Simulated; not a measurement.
## Trial structures of HClF₂: starts and ends

All numbers below come from DFT PBE+D3(BJ), scalar-relativistic, plane waves, PAW. Settings: cutoff 420 eV, Γ-centred meshes spaced at most about 0.3 Å⁻¹, and about 0.25 Å⁻¹ or finer for metals (2π included), Gaussian smearing. Collinear spin in cells that started with moments and kept them past the coarse steps, no spin elsewhere.

Each guess was relaxed in cell and atoms at zero pressure, within the symmetry of its start. These are static total energies at zero pressure. Coordination counts F atoms around Cl and H (those within 1.25 times the shortest such distance or 1.15 times the sum of covalent radii; a plus sign parts nearer from farther groups; the shortest distance is added where it is long for a bond).

```tsv
guess	made from	start group	V start (Å³/atom)	end group	V end (Å³/atom)	coordination at the end	gap on mesh (eV)	largest moment (μB)	E over the lowest end (meV/atom)
1	CuNiSb2 type	P-3m1	13.1	P-3m1	11.2	H 6 from 2.5 Å, Cl 6 from 2.5 Å	0	0.6	836
2	TaPbSe2 type	P-6m2	13.7	P-6m2	11.6	H 6 from 2.0 Å, Cl 2 from 1.9 Å	0	-	728
3	random cell	P4mm	18.3	P4/mmm	16.2	H 4 from 2.1 Å, Cl 4 from 2.1 Å	0	0.4	1009
4	TbErTe2 type	P4/mmm	14.3	P4/mmm	20.9	H 2 from 1.7 Å, Cl 2	0	-	859
5	CuPdO2 type	Pmmm	15.2	Pmmm	13.5	H 4 from 1.5 Å, Cl 4+8 from 3.0 Å	0	-	513
6	MnAl2Co type	P4/mmm	13.4	?	?	?	?	?	?
7	random cell	P6/mmm	17.7	P6/mmm	18.8	H 2, Cl 2 from 1.9 Å	1.19	-	0
```

Guess 6 as it starts:

```yaml
crystal:
  lattice:
    - [2.93891, 0.00000, 0.00000]
    - [0.00000, 2.93891, 0.00000]
    - [0.00000, 0.00000, 6.22608]
  atoms:
    - { symbol: H, position: [0.00000, 0.00000, 0.00000] }
    - { symbol: Cl, position: [0.00000, 0.00000, 0.50000] }
    - { symbol: F, position: [0.50000, 0.50000, 0.23411] }
    - { symbol: F, position: [0.50000, 0.50000, 0.76589] }
```

Task: Predict the end of this guess and its energy over the lowest end.

Result: It ends in space group P4/mmm (No. 123), with a = 2.487 Å, c = 7.598 Å, 11.8 Å³/atom and no gap, with moments up to 0.4 μB. It lies 0.99 eV/atom over the lowest end, above guess 4 and below guess 3. Counting F atoms around Cl and H, this end has H 8 from 2.0 Å, Cl 8 from 3.3 Å and the lowest (guess 7) has H 2, Cl 2 from 1.9 Å.

```
H Cl F
1.0
     2.48723    0.00000    0.00000
     0.00000    2.48723    0.00000
     0.00000    0.00000    7.59798
H Cl F
1 1 2
Direct
  0.00000 0.00000 0.00000
  0.00000 0.00000 0.50000
  0.50000 0.50000 0.12756
  0.50000 0.50000 0.87244
```

Formation energies are uncorrected and refer to the elements' standard structures at the same level (Cl₂, F₂, H₂ as molecules).

Task: Is the lowest end bound against the elements?

Result: Yes: its formation energy is −0.767 eV/atom. A negative formation energy is needed for stability but isn't enough: competing phases decide.

Kohn–Sham gaps at this level usually fall short of measured ones. A magnetic state wasn't ruled out in cells without spin, among them P4/mmm at 20.9 Å³/atom. With hydrogen, zero-point motion can shift formation energies by some tens of meV/atom. The magnetic state reached may not be the lowest. Cells relaxed within their symmetry can be saddle points. A lower structure may well exist outside this small set. Some candidate types were left out of the draw beforehand, so a known form may be missing.

Time and hardware: 7 of the runs behind this (PBE+D3(BJ) cell relaxation; inputs of 4 atoms) took 22 s to 7.1 min of wall time each (median 64 s), on one thread of Arm Neoverse V2. Launch command: `dft run input.yaml --threads 1 --pin off --max-ram 2560MiB --backend cpu --events-out ev --progress --plain --runs-dir out`. The hosts were shared, so the times are rough. The program was a development build.
